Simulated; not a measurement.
**Na₄RuO: competing structures**

The calculation used an electronic-structure code, DFT PBE, scalar-relativistic, plane waves, PAW. All cells share a 420 eV cutoff and Γ-centred k meshes spaced at most about 0.3 Å⁻¹ (about 0.25 or finer for metals, 2π included). Spin is collinear.

Energies over the elements count from the elements' standard structures at the same level (O₂ as a molecule), with no fitted energy shifts.

Temperature and zero-point effects are left out. Only the structures computed here compete, so a lower one can exist. Another magnetic order may lie lower.

Invented guesses were relaxed alike, and ends that match in structure, energy and magnetic state were merged. ΔE counts from the first row. Coordination counts Na or Ru atoms around O (for each partner element, those within 1.25 times its shortest distance or 1.15 times the sum of covalent radii, where it is the nearest in units of that sum or under 1.3; the shortest distance is added where it is long for a bond). The ends were matched against large subsets of the Crystallography Open Database and the Materials Project, so a missing match doesn't prove that a structure is unreported.

```tsv
#	reached from	type and space group	atoms	Å³/atom	coordination	ΔE (meV/atom)	gap on mesh (eV)	moments	in databases
1	Si4MoW type (P4/mmm)	P4/mmm (No. 123)	6	20.4	O 8	0	0.00	opposed, unequal moments (Ru +1.2, O -0.3 μB)	no match
2	CePrO4 type (P4/mmm)	P4/mmm (No. 123)	6	19.7	O 8	185	0.00	parallel, 1.7 μB	no match
3	LuNi4Au type (F-43m)	F-43m (No. 216)	6	20.5	O 12 from 3.3 Å	893	0.00	parallel, 2.0 μB	no match
```

The lowest: Space group P4/mmm (No. 123), tetragonal, a = 2.913 Å, c = 14.439 Å. Na on its first site has 4 Na at 2.91 Å and 4 Ru at 3.06 Å; Na on its second site is surrounded by 1 Na at 2.38 Å, 4 O at 2.38 Å and 4 Na at 2.91 Å; around Ru lie 4 Ru at 2.91 Å and 8 Na at 3.06 Å; O has 8 Na at 2.38 Å and 4 O at 2.91 Å. Its energy over the elements is −0.03 eV/atom. The formation energy is too near zero to say whether this cell lies below the elements. An observed structure of this formula, if there is one, may be missing.

Space group P4/mmm (No. 123). a = 2.913 Å, b = 2.913 Å, c = 14.439 Å, α = 90.00°, β = 90.00°, γ = 90.00°
| atom | site | symmetry | x | y | z |
| --- | --- | --- | --- | --- | --- |
| Na | 2h | 4mm | 0.5000 | 0.5000 | 0.1566 |
| Na | 2g | 4mm | 0.0000 | 0.0000 | 0.5823 |
| Ru | 1a | 4/mmm | 0.0000 | 0.0000 | 0.0000 |
| O | 1d | 4/mmm | 0.5000 | 0.5000 | 0.5000 |

The second: Space group P4/mmm (No. 123), tetragonal, a = 4.004 Å, c = 7.387 Å. Around Na lie 2 O at 2.45 Å, 5 Na at 2.83 Å and 2 Ru at 3.03 Å; Ru is surrounded by 8 Na at 3.03 Å; O is surrounded by 8 Na at 2.45 Å. Counting Na or Ru atoms around O, the first and the second both have O 8. Cells relaxed within their symmetry can be saddle points.

```cif
data_structure
_symmetry_space_group_name_H-M 'P4/mmm'
_symmetry_Int_Tables_number 123
_cell_length_a 4.0038
_cell_length_b 4.0038
_cell_length_c 7.3873
_cell_angle_alpha 90.000
_cell_angle_beta 90.000
_cell_angle_gamma 90.000
_cell_volume 118.42
loop_
_atom_site_label
_atom_site_type_symbol
_atom_site_symmetry_multiplicity
_atom_site_Wyckoff_symbol
_atom_site_fract_x
_atom_site_fract_y
_atom_site_fract_z
_atom_site_occupancy
Na1 Na 4 i 0.50000 0.00000 0.69161 1
Ru1 Ru 1 a 0.00000 0.00000 0.00000 1
O1 O 1 d 0.50000 0.50000 0.50000 1
```

Some structure types and database cells were kept out of the candidates from the start, so a known form may be missing.
